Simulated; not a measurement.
All numbers below come from DFT PBE, scalar-relativistic, plane waves, PAW. Settings: cutoff 420 eV, Γ-centred meshes spaced at most about 0.3 Å⁻¹, and about 0.25 Å⁻¹ or finer for metals (2π included), Gaussian smearing. No spin polarisation.

Temperature and zero-point effects are left out.

Task: Order these relaxed structures of Zr3W by energy, lowest first, with the energy over the lowest of them.
A.

```xyz
4
Lattice="1.6708 -2.4986 0.0000 1.6708 2.4986 0.0000 0.0000 0.0000 10.0078" Properties=species:S:1:pos:R:3 pbc="T T T"
Zr    1.6708    0.0000    7.7733
Zr    0.0000    0.0000    5.0039
Zr    1.6708    0.0000    2.2345
W     0.0000    0.0000    0.0000
```

B.

```xyz
8
Lattice="5.4929 0.0000 0.0000 0.0000 5.4929 0.0000 0.0000 0.0000 5.4929" Properties=species:S:1:pos:R:3 pbc="T T T"
Zr    1.3732    0.0000    2.7465
Zr    2.7465    4.1197    0.0000
Zr    4.1197    0.0000    2.7465
Zr    2.7465    1.3732    0.0000
Zr    0.0000    2.7465    4.1197
Zr    0.0000    2.7465    1.3732
W     0.0000    0.0000    0.0000
W     2.7465    2.7465    2.7465
```

C.

```xyz
4
Lattice="4.8616 2.8068 0.9994 -4.8616 2.8068 0.9994 0.0000 -5.6136 0.9994" Properties=species:S:1:pos:R:3 pbc="T T T"
Zr   -2.4308   -1.4034    0.9994
Zr    0.0000    2.8068    0.9994
Zr    2.4308   -1.4034    0.9994
W     0.0000    0.0000    0.0000
```

Result: A (0 meV/atom), C (44 meV/atom), B (66 meV/atom). Forms: A Cmmm; C R-3m; B A15 type, Pm-3n. Counting all near atoms (those within 1.25 times the shortest distance at each site; a plus sign parts nearer from farther groups; a slash parts the counts of unlike sites): A has Zr 12/10+4, W 8+6; C has Zr 8+6, W 8+6; B has Zr 2+12, W 12. All come from invented guesses. Even the lowest of the cells shown lies +0.15 eV/atom against the elements.

The k mesh leaves some 4 meV/atom of noise in the energy of each metallic cell. Spin–orbit coupling, which can matter for W, is left out. Cells relaxed within their symmetry can be saddle points. Some types were kept out of the candidates beforehand, so the set may lack a known form.
